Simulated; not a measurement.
## Structure optimisation: platinum, hcp

Theory: DFT, BLYP, plane waves (420 eV) with PAW, scalar-relativistic. The PAW files were generated under PBE, with cores re-solved for the functional.

k-point mesh 13×13×7, Fermi-Dirac smearing 0.1 eV, no spin polarisation. Cell and atoms relax.

Starting structure:

```xyz
2
Lattice="2.7740 0.0000 0.0000 -1.3870 2.4024 0.0000 0.0000 0.0000 4.5300" Properties=species:S:1:pos:R:3 pbc="T T T"
Pt    0.0000    1.6016    1.1325
Pt    1.3870    0.8008    3.3975
```

Question: What cell does the relaxation end in?

Answer: P6_3/mmc with a = 2.814 Å, c = 4.896 Å (c/a = 1.740); 16.78 Å³ per atom against 15.09 at the start (11.2 %).

Question: How much energy does the relaxation gain?

Answer: 141.1 meV per atom.

Path of the relaxation (the plane waves are chosen anew near the end, which can shift the energy a little):

```json
{"step": "0", "E − E(final) (meV/atom)": "141.10", "V (Å³/atom)": "15.095", "P (GPa)": "27.13", "max force (eV/Å)": "0.000"}
{"step": "1", "E − E(final) (meV/atom)": "11.38", "V (Å³/atom)": "16.945", "P (GPa)": "-2.08", "max force (eV/Å)": "0.000"}
{"step": "2", "E − E(final) (meV/atom)": "6.60", "V (Å³/atom)": "16.807", "P (GPa)": "-0.61", "max force (eV/Å)": "0.000"}
{"step": "3", "E − E(final) (meV/atom)": "1.92", "V (Å³/atom)": "16.616", "P (GPa)": "1.91", "max force (eV/Å)": "0.000"}
{"step": "4", "E − E(final) (meV/atom)": "1.07", "V (Å³/atom)": "16.797", "P (GPa)": "-0.23", "max force (eV/Å)": "0.000"}
{"step": "5", "E − E(final) (meV/atom)": "1.04", "V (Å³/atom)": "16.775", "P (GPa)": "0.00", "max force (eV/Å)": "0.000"}
{"step": "6", "E − E(final) (meV/atom)": "0.02", "V (Å³/atom)": "16.775", "P (GPa)": "0.08", "max force (eV/Å)": "0.000"}
{"step": "7", "E − E(final) (meV/atom)": "0.00", "V (Å³/atom)": "16.784", "P (GPa)": "0.01", "max force (eV/Å)": "0.000"}
{"step": "8", "E − E(final) (meV/atom)": "0.00", "V (Å³/atom)": "16.784", "P (GPa)": "0.00", "max force (eV/Å)": "0.000"}
```

The BLYP relaxation behind this (2 atoms in its input) needed 6.8 s on 2 threads (processor not recorded). The program was a development build.
